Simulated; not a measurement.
input.yaml

```yaml
crystal:
  lattice:
    - [4.8802546347, 0.0, 0.0]
    - [-2.4401273174, 4.2264244906, 0.0]
    - [0.0, 0.0, 15.8930255801]
  atoms:
    - { symbol: K, position: [0.0, 1.0, 0.0] }
    - { symbol: K, position: [1.0, 1.0, 0.5] }
    - { symbol: K, position: [0.3333333333, 0.6666666667, 0.25] }
    - { symbol: K, position: [0.6666666667, 0.3333333333, 0.75] }
hamiltonian:
  xc: blyp
  pseudopotentials:
    kind: paw
    paw:
      K: "pseudopotentials/K.paw"
basis:
  ecutwfc: 420
  fft_grid_basis: typed
kpoints:
  mp_grid: { grid: [9, 9, 3], shift: [0, 0, 0] }
magnetization:
  spin_polarized: false
scf:
  occupations: { method: fermi_dirac, width: 0.1 }
  lower_state_search: "off"
output:
  stress: true
  write_density: true
  write_potential: true
  elf: true
  volumetric_format: npy
```

Output

```
Engine: dft, aarch64-unknown-linux-gnu
Pseudopotentials: kind: paw
Pseudopotential: K, paw, valence charge 9, recommended cutoff 420 eV (normal) 
Functional definition: BLYP
  parameter beta = 0.0042
  parameter a = 0.04918
  parameter b = 0.132
  parameter c = 0.2533
  parameter d = 0.349
  exchange = b88_x(beta = beta)
  correlation = lyp_c(a = a, b = b, c = c, d = d)
Crystal: 4 atoms, lattice volume = 327.810 Å³
Basis set: ecut = 420 eV, 6395 PW (Γ), exchange–correlation on 72×72×216 points (8 copies of the dense FFT grid, shifted against one another)
Bands: 22, of which v1, the nominal top of the filled ones, is band 18 counted from 1 (17 counted from 0)
Symmetry: 24 space group operations
Space group: P63/mmc (ITA 194), of the structure as read, at distance tolerance 6.9e-5 Å
k-points: 24 of 243
Non-local potential: K, projectors of the file, l = 0: 3, l = 1: 2, l = 2: 2
PAW form: soft (Blöchl's): semilocal exchange-correlation on the pseudo side does not see the compensation charge
PAW frozen core: K, regenerated for the run's functional, and the local potential with it (the file was generated under x = pbe(κ = 0.804, μ = 0.2195149727645171), c = pbe(β = 0.06672455060314922))
PAW one-centre angular grid: K, 110 points (default); XC on 64 Gauss nodes
Initial density: superposition of atomic densities (neutral atoms: chi_scale 0, normalization atom), corrected by the library's trained network
Initial wavefunctions: pseudopotential atomic-orbital guess
Functional: x = b88, c = lyp
SCF iter   1: F=—  HF=-6173.931248 eV  |F-HF|=—  |Δ(HF+E_count)|=         —  Δρ=2.38e-3  dr2=8.14e-3  ethr=1.77e-3  ⟨swp⟩=6.9  Hψ=2636  notcnv=0
SCF iter   2: F=—  HF=-6173.933279 eV  |F-HF|=—  |Δ(HF+E_count)|=   2.03e-3  Δρ=1.28e-3  dr2=3.37e-3  ethr=2.26e-5  ⟨swp⟩=1.7  Hψ=758  notcnv=0
SCF iter   3: F=—  HF=-6173.935757 eV  |F-HF|=—  |Δ(HF+E_count)|=   2.48e-3  Δρ=2.29e-4  dr2=5.29e-4  ethr=9.37e-6  ⟨swp⟩=1.9  Hψ=586  notcnv=0
SCF iter   4: F=—  HF=-6173.936800 eV  |F-HF|=—  |Δ(HF+E_count)|=   1.04e-3  Δρ=1.12e-4  dr2=1.07e-4  ethr=1.47e-6  ⟨swp⟩=3.0  Hψ=947  notcnv=0
SCF iter   5: F=—  HF=-6173.937094 eV  |F-HF|=—  |Δ(HF+E_count)|=   2.94e-4  Δρ=3.52e-5  dr2=1.02e-5  ethr=2.97e-7  ⟨swp⟩=3.8  Hψ=1019  notcnv=0
SCF iter   6: F=—  HF=-6173.937105 eV  |F-HF|=—  |Δ(HF+E_count)|=   1.10e-5  Δρ=1.60e-5  dr2=2.35e-6  ethr=2.84e-8  ⟨swp⟩=2.8  Hψ=665  notcnv=0
SCF iter   7: F=—  HF=-6173.937113 eV  |F-HF|=—  |Δ(HF+E_count)|=   7.71e-6  Δρ=4.58e-6  dr2=1.31e-7  ethr=6.54e-9  ⟨swp⟩=3.8  Hψ=1001  notcnv=0
SCF iter   8: F=-6173.937114 eV  HF=-6173.937113 eV  |F-HF|=1.69e-7  |Δ(HF+E_count)|=   5.07e-7  Δρ=2.19e-6  dr2=3.55e-8  ethr=2.78e-10  ⟨swp⟩=12.0  Hψ=3576  notcnv=0
SCF 1 converged in 8 iterations: F = -6173.937114 eV  dr2 = 3.55e-8
SCF converged after 8 iterations
Free energy (F): -6173.937114 eV
Harris-Foulkes:  -6173.937113 eV  (|F-HF|=1.69e-7)
Internal energy: -6173.826417 eV  (E = F + TS)
E sigma→0 (E₀):  -6173.881765 eV
Entropy (-TS):   -0.110696 eV (-27.674 meV/atom)
Fermi energy:    1.768248 eV
--- Per-component energies (eV) ---
  E_band       = -579.391168
  E_kinetic    = 1007.307752
  E_local      = -3117.560818  (includes V_loc(G=0)·N_el)
  E_nonlocal   = 54.469811
  E_hartree    = 1117.882528
  E_xc         = -528.221062
  E_vxc        = -642.105277  (∫ρ·V_xc dr)
  E_paw        = -3156.666342  (= ΣΔE_a)
  E_vpaw       = -117.266858  (= ΣTr[D̂ρ^β])
  E_aug_tail   = -0.000012  (compensation charges beyond the density's cutoff)
  E_ewald      = -1551.111438
  E_core_change = 0.073163  (= ΣΔE_core)
  E_smearing   = -0.110696  (= −TS)
  E_closure    = -0.000000  (closes the sum)
  Σ components = -6173.937114   (vs F -6173.937114, Δ=0.00e0)
--- Stress (GPa, compression-positive) ---
       -0.202599      -0.000000       0.000000
       -0.000000      -0.202599       0.000000
        0.000000       0.000000      -0.165181
  P = ⅓ Tr σ = -0.1901 GPa (-1.901 kbar)
--- Band table (eV; the first three rows and the last of 24) ---
  k-point 0: bands = ["-30.5880", "-30.5873", "-30.5862", "-30.5855", "-14.1396", "-14.1181", "-14.1162", "-14.1016", "-14.1016", "-14.0986", "-14.0986", "-14.0980", "-14.0980", "-14.0950", "-14.0950", "-14.0945", "-0.2558", "0.4071", "0.4083", "1.9983", "2.3830", "4.3654"]
  k-point 1: bands = ["-30.5879", "-30.5875", "-30.5860", "-30.5856", "-14.1366", "-14.1284", "-14.1059", "-14.1012", "-14.1012", "-14.1000", "-14.1000", "-14.0976", "-14.0967", "-14.0967", "-14.0955", "-14.0955", "-0.1802", "0.0439", "0.8963", "1.4839", "2.9451", "3.6701"]
  k-point 2: bands = ["-30.5878", "-30.5872", "-30.5860", "-30.5854", "-14.1379", "-14.1187", "-14.1170", "-14.1054", "-14.1029", "-14.1014", "-14.1009", "-14.0996", "-14.0990", "-14.0990", "-14.0957", "-14.0952", "-0.1373", "0.5207", "0.5218", "2.1243", "2.4450", "4.3803"]
  k-point 23: bands = ["-30.5857", "-30.5857", "-30.5846", "-30.5846", "-14.1292", "-14.1292", "-14.1291", "-14.1252", "-14.1231", "-14.1231", "-14.1190", "-14.1190", "-14.1083", "-14.1071", "-14.1071", "-14.1044", "2.5873", "2.6379", "2.6379", "2.7771", "2.8020", "2.8020"]
```

Command:

```sh
dft run input.yaml --threads 2 --pin off --max-ram 5120MiB --backend cpu --events-out ev --progress --plain --runs-dir out
```

On 2 threads of Arm Neoverse V1 (shared host) this took about 6 s of wall time and 12 s of CPU time.
